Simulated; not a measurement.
The calculation used DFT PBE, scalar-relativistic, plane waves, PAW. Settings: cutoff 420 eV, Γ-centred meshes spaced at most about 0.3 Å⁻¹, and about 0.25 Å⁻¹ or finer for metals (2π included), Gaussian smearing. No spin polarisation.

Temperature and zero-point effects are left out.

Two relaxed structures of Ge₅Pt:

A.

```yaml
crystal:
  lattice:
    - [4.06804, 0.00000, 0.00000]
    - [-2.03402, 3.52302, 0.00000]
    - [0.00000, 0.00000, 18.42390]
  atoms:
    - { symbol: Ge, position: [0.66667, 0.33333, 0.97742] }
    - { symbol: Ge, position: [0.66667, 0.33333, 0.84134] }
    - { symbol: Ge, position: [0.33333, 0.66667, 0.02258] }
    - { symbol: Ge, position: [0.33333, 0.66667, 0.15866] }
    - { symbol: Ge, position: [0.00000, 0.00000, 0.20367] }
    - { symbol: Ge, position: [0.00000, 0.00000, 0.33989] }
    - { symbol: Ge, position: [0.00000, 0.00000, 0.79633] }
    - { symbol: Ge, position: [0.00000, 0.00000, 0.66011] }
    - { symbol: Ge, position: [0.66667, 0.33333, 0.54802] }
    - { symbol: Ge, position: [0.33333, 0.66667, 0.45199] }
    - { symbol: Pt, position: [0.66667, 0.33333, 0.39987] }
    - { symbol: Pt, position: [0.33333, 0.66667, 0.60013] }
```

B.

```yaml
crystal:
  lattice:
    - [3.39928, 0.00000, 0.00000]
    - [-1.69964, 2.94387, 0.00000]
    - [0.00000, 0.00000, 11.70859]
  atoms:
    - { symbol: Ge, position: [0.66667, 0.33333, 0.83280] }
    - { symbol: Ge, position: [0.00000, 0.00000, 0.00000] }
    - { symbol: Ge, position: [0.66667, 0.33333, 0.16720] }
    - { symbol: Ge, position: [0.00000, 0.00000, 0.35647] }
    - { symbol: Ge, position: [0.00000, 0.00000, 0.64353] }
    - { symbol: Pt, position: [0.66667, 0.33333, 0.50000] }
```

Task: Which would you expect to be lower, and how large is the difference?

Result: A is lower, by 262 meV/atom. A has space group P-3m1 (No. 164), 22.0 Å³/atom and no gap on its mesh; B has space group P-6m2 (No. 187), 19.5 Å³/atom and no gap. Counting Ge atoms around Pt (those within 1.25 times the shortest such distance or 1.15 times the sum of covalent radii, 1.27 where that leaves under three), A has Pt 7 and B has Pt 6. A holds Ge–Ge nets (shortest 2.49 Å); in B the shortest Ge–Ge distance is 2.77 Å, near bonding range too. The lower one is the more open, so pressure narrows the difference. In A, Ge on its first site has 4 Ge at 2.49–2.51 Å; around Ge on its second site lie 4 Ge at 2.49–2.51 Å; around Pt lie 7 Ge at 2.54–2.73 Å; 3 more sites not described. In B, around Ge on a site of symmetry 3m lie 3 Ge at 2.77 Å and 3 Ge at 2.96 Å; Ge on a site of symmetry -6m2 has 6 Ge at 2.77 Å and 6 Ge at 3.40 Å; Pt has 6 Ge at 2.58 Å; 1 more site not described. Both come from invented guesses.

These runs have no spin–orbit coupling, which can matter for Pt. Cells relaxed within their symmetry can be saddle points.
